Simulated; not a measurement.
Reaction (formal exchange of groups at the Sn–Cl bond): `[CH3][Sn]([OH])([F])[Cl]` + `N=C(N)O` → `[CH3][Sn]([OH])([OH])[F]` + `N=C(N)Cl`

Computed with an electronic-structure code on PBE0-D4/def2-TZVP structures; ΔE is electronic, products minus reactants. CCSD(T)/CBS is the MP2 limit (def2-TZVPP, def2-QZVPP) plus CCSD(T) − MP2 in def2-TZVPP, frozen cores. DFT in def2-TZVPP. HSE06 is defined as in plane-wave codes. Elements past krypton have def2 core potentials. For Sn outer-core shells are correlated without core-valence functions, which leaves a few kJ/mol of doubt a bond. One conformer a species, not always the lowest.

`[CH3][Sn]([OH])([F])[Cl]`:

Z-matrix (Å, degrees):
```
C
Sn 1 2.106
H 1 1.089 2 108.4
H 1 1.088 2 109.1 3 120.1
H 1 1.089 2 108.5 3 -119.7
O 2 1.940 1 111.9 3 -20.7
F 2 1.914 1 110.8 3 97.3
Cl 2 2.313 1 115.5 3 -145.6
H 6 0.961 2 113.8 1 -176.6
```

`N=C(N)O`:

Z-matrix (Å, degrees):
```
C
N 1 1.363
O 1 1.359 2 109.6
N 1 1.268 2 122.3 3 178.4
H 2 1.004 1 117.1 3 24.2
H 2 1.004 1 114.8 3 167.0
H 3 0.961 1 108.5 2 -180.0
H 4 1.014 1 112.8 2 -175.5
```

`[CH3][Sn]([OH])([OH])[F]`:

Z-matrix (Å, degrees):
```
C
Sn 1 2.105
H 1 1.089 2 109.0
H 1 1.089 2 108.7 3 120.0
H 1 1.089 2 108.8 3 -120.0
O 2 1.944 1 110.5 3 -103.3
O 2 1.950 1 116.8 3 21.4
F 2 1.924 1 111.5 3 137.7
H 6 0.961 2 113.4 1 166.7
H 7 0.961 2 111.8 1 123.4
```

`N=C(N)Cl`:

```xyz
7

N    -1.204    0.370    0.616
C    -0.160   -0.162    0.170
N     0.838    0.509   -0.457
Cl    0.229   -1.883    0.321
H    -1.807   -0.279    1.104
H     0.621    1.453   -0.729
H     1.482   -0.008   -1.026
```

```csv
level,ΔE (kJ/mol),difference from CCSD(T)/CBS
LDA (SPW92),79.8,2.1
revPBE-D4,70.9,-6.8
B97M-V,85.3,7.6
PBE0-D4,86.2,8.5
HSE06-D4,86.3,8.6
BHLYP-D4,94.0,16.3
B2PLYP,78.3,0.6
PBE-QIDH,87.1,9.4
PBE,74.2,-3.5
BHLYP,93.5,15.8
CAM-B3LYP,84.5,6.8
MP2/def2-SVP,92.4,14.7
CCSD/def2-SVP,101.1,23.4
CCSD(T)/def2-SVP,97.3,19.6
HF/CBS(def2),110.2,32.5
MP2/CBS(def2),73.2,-4.5
CCSD(T)/CBS,77.7,0
```

Q: What do rigid-rotor, harmonic-oscillator terms from PBE0-D4/def2-TZVP frequencies (298.15 K, 1 bar) make of the CCSD(T)/CBS value? (Estimate.)

A: The calculation gave: ΔZPE = -6.1 kJ/mol, ΔH = +72.4 kJ/mol, ΔS = 5 J/(mol·K), ΔG = +70.9 kJ/mol. Modes under 50 cm⁻¹ make the entropy rough.

Largest T1 diagnostic among the species: 0.014.

In def2-TZVPP, CCSD(T) changes the Hartree–Fock value by −31.3 kJ/mol (the triples alone add −5.2 kJ/mol) and MP2 by −35.7 kJ/mol. From PBE to PBE0 (25 % exact exchange), in def2-TZVPP and without D4, ΔE moves by +12.1 kJ/mol. Leaving LDA and LC-ωPBE aside and taking each functional with its dispersion term where it has one, the values, not all of them listed here, spread over 25.0 kJ/mol, from BLYP-D4 to BHLYP-D4. LDA lies +5.6 kJ/mol from PBE without D4.

CCSD(T)/CBS has its own doubt, a few kJ/mol and more with outer-core shells, so smaller differences from it don't rank the levels.

Wall times of runs on species here (7 to 10 atoms): revPBE-D4/def2-TZVPP single point (4 runs), 1.3 to 2.1 s each; BLYP-D4/def2-TZVPP single point (4 runs), 1.3 to 2.2 s each; PBE0-D4/def2-TZVPP single point (4 runs), 1.8 to 3.1 s each; B97M-V/def2-TZVPP single point (4 runs), 3.8 to 9 s each; PBE0-D4/def2-TZVP relaxation (4 runs), 15 s to 1.7 min each; CCSD(T)/def2-TZVPP single point (4 runs), 26 s to 5.5 min each. They ran on 2 to 4 threads of various Arm Neoverse and Intel Xeon processors. The hosts were shared, and the program was a development build.
